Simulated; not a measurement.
YSe₂ (CdCl2-type structure)

Computed with an electronic-structure code (plane waves, PAW, 420 eV cutoff): PBE, scalar-relativistic, no spin polarisation, 10×10×10 k-mesh, Gaussian smearing of 0.05 eV; PAW files: the program's generated set soft_2.

```cif
data_structure
_symmetry_space_group_name_H-M 'P 1'
_symmetry_Int_Tables_number 1
_cell_length_a 5.7806
_cell_length_b 5.7806
_cell_length_c 5.7806
_cell_angle_alpha 44.098
_cell_angle_beta 44.098
_cell_angle_gamma 44.098
_cell_volume 84.98
loop_
_atom_site_label
_atom_site_type_symbol
_atom_site_fract_x
_atom_site_fract_y
_atom_site_fract_z
_atom_site_occupancy
Y1 Y 0.00000 0.00000 0.00000 1
Se1 Se 0.24458 0.24458 0.24458 1
Se2 Se 0.75542 0.75542 0.75542 1
```

The structure was built from a prototype; whether the compound forms in it isn't claimed.

The geometry was relaxed with PBE to a residual pressure of 0.0 GPa and stays fixed; the gap of the first row includes a band path, the others are on their meshes. A negative pressure means that the level wants a smaller cell.

```
level    k-mesh  gap (eV)  P (GPa)  rough cost (core-min)
  PBE  10×10×10     metal      0.0                      –
```

(1) What do the gap and the pressure become under PBEsol (10×10×10)?

(2) And under LDA (10×10×10): gap, pressure?

(3) What do the gap and the pressure become under HSE06 (6×6×6)?

(4) What do the gap and the pressure become under r²SCAN (10×10×10, 500 eV)?

(5) Give the gap and the pressure for PBE with spin–orbit coupling (10×10×10).

Answers:

(1) Gap zero (metallic), pressure -2.5 GPa; cost of the order of 16 core-seconds.

(2) Gap zero (metallic), pressure -4.2 GPa; cost about 16 core-seconds.

(3) Gap zero (metallic), pressure -0.8 GPa; cost of the order of 4 core-minutes.

(4) Gap zero (metallic), pressure -0.4 GPa; cost about 50 core-seconds.

(5) Gap zero (metallic), pressure 0.0 GPa; cost about 2.5 core-minutes.

**Why the levels differ.**

The pressures rise from LDA over PBEsol to PBE. The gradient terms favour an uneven density and so weaken the binding; PBEsol's are smaller than PBE's, and LDA has none.

The cell is a metal with an odd number of electrons, and spin polarisation wasn't tried. The structure is layered, and this functional has no dispersion term, so the layers' spacing is poorly fixed, often too long, and so is what hangs on it.

The hybrid's mesh is coarser. The hybrid's pressure is less tightly converged. Pressures are a third of the stress tensor's trace; costs are rough, on shared cores (Arm Neoverse V1).
